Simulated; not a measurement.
Set up this calculation, as the native input.

```yaml
Task: relaxation of cell and atoms
Functional: RPBE
Dispersion: D3(BJ)
Potentials_or_basis: built-in PAW
Cutoff: "420 eV (not typed: the program's choice for these potentials)"
k_mesh: 9 × 9 × 6
Occupations: fermi-dirac, width 0.05 eV
Spin: no spin polarisation
```

Crystal: AgAu.

```
Ag Au
1.0
     3.05738    0.00000    0.00000
     0.00000    3.05738    0.00000
     0.00000    0.00000    4.29529
Ag Au
1 1
Direct
  0.00000 0.00000 0.00000
  0.50000 0.50000 0.50000
```

The cell was built by a generator and needn't be a form met in nature.

One way to write it, as run:

input.yaml

```yaml
crystal:
  lattice:
    - [3.05738032, 0.0, 0.0]
    - [0.0, 3.05738032, 0.0]
    - [0.0, 0.0, 4.29529298]
  atoms:
    - { symbol: Ag, position: [0.0, 0.0, 0.0] }
    - { symbol: Au, position: [0.5, 0.5, 0.5] }
hamiltonian:
  xc: rpbe
  pseudopotentials: { kind: paw }
  dispersion: d3bj
kpoints:
  mp_grid: { grid: [9, 9, 6] }
scf:
  occupations: { method: fermi_dirac, width: 0.05 }
output:
  forces: true
  stress: true
  eigenvalues: true
  write_density: true
  write_potential: true
  elf: true
  volumetric_format: npy
relax:
  f_tol: 0.01
  max_steps: 40
  cell: { stress_tol: 0.05 }
```

Potentials or basis: built-in PAW.

The run is started by

```sh
$ dft run input.yaml --threads 2 --pin off --max-ram 5632MiB --backend cpu --events-out ev --progress --plain --runs-dir out
```

Results of the run:

```
Relaxed volume                         : 14.59 Å³/atom
Relaxed cell                           : a = 2.729 Å, b = 2.729 Å, c = 3.918 Å, α = 90.00°, β = 90.00°, γ = 90.00°
Space group after relaxing (to 0.05 Å) : P4/mmm (No. 123)
Energy gained by relaxing              : 859.5 meV/atom
Ionic steps                            : 8
Pressure after relaxing                : 0.0 GPa
Band gap on the k mesh                 : none (metal or under the smearing width)
```

Caveat: the volume moved by over 15 %; the plane-wave basis is chosen anew once the cell has moved, so the energies of steps on either side of that aren't comparable; pairwise dispersion overbinds metals, which lowers pressure and volume; the PAW data sets come from PBE, with cores solved anew for the run's functional, which leaves a small shift of forces and pressure.

Wall time 25 s on 2 threads of Intel(R) Xeon(R) Processor @ 2.70GHz (shared host), peak memory 0.4 GiB.
